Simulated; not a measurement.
## Property card for AlHgF4

Method: DFT PBE, scalar-relativistic, plane waves, PAW.

Plane waves to 420 eV, a k mesh through Γ of 12×12×6 on the computed 6-atom cell and Gaussian smearing (0.10 eV); no spin polarisation.

The structure is relaxed at this level of theory with its symmetry kept, and needn't be the ground state of this composition.

Space group P4/mmm (No. 123), tetragonal, a = 3.377 Å, c = 6.529 Å. Around Al lie 8 F at 2.03 Å; Hg has 8 F at 2.73 Å (long contacts); around F lie 2 Al at 2.03 Å, 1 F at 2.24 Å, 4 F at 2.39 Å and 2 Hg at 2.73 Å.

| Item | Value |
| --- | --- |
| Volume per atom | 12.41 Å³ |
| Formation energy from the elements' standard states (uncorrected) | -2.220 eV/atom |
| Kohn–Sham band gap | none (metal) |
| Density of states at the Fermi level | 1.0 states/eV per cell |
| Orbital (Löwdin) character within 0.5 eV of the Fermi level | Hg 6s 63 %, F 2p 29 % |
| Bader charge by site (e) | Al (1 in the cell) 2.60, Hg (1 in the cell) 0.73, F (4 in the cell) -0.83 |

Spin-orbit coupling is left out, which matters for the bands of heavy elements.

The cell was found from a structure generator's guess, not taken from experiment. Löwdin shares on free-atom orbitals overweight diffuse shells.

Wall time of the runs with 6 atoms in the input, where recorded: PBE single point, 59 s; PBE cell relaxation, 83 s. They ran on one thread of Arm Neoverse V2. The times give a sense of scale, and aren't a controlled comparison. The hosts were shared with other jobs. The program was a development build.
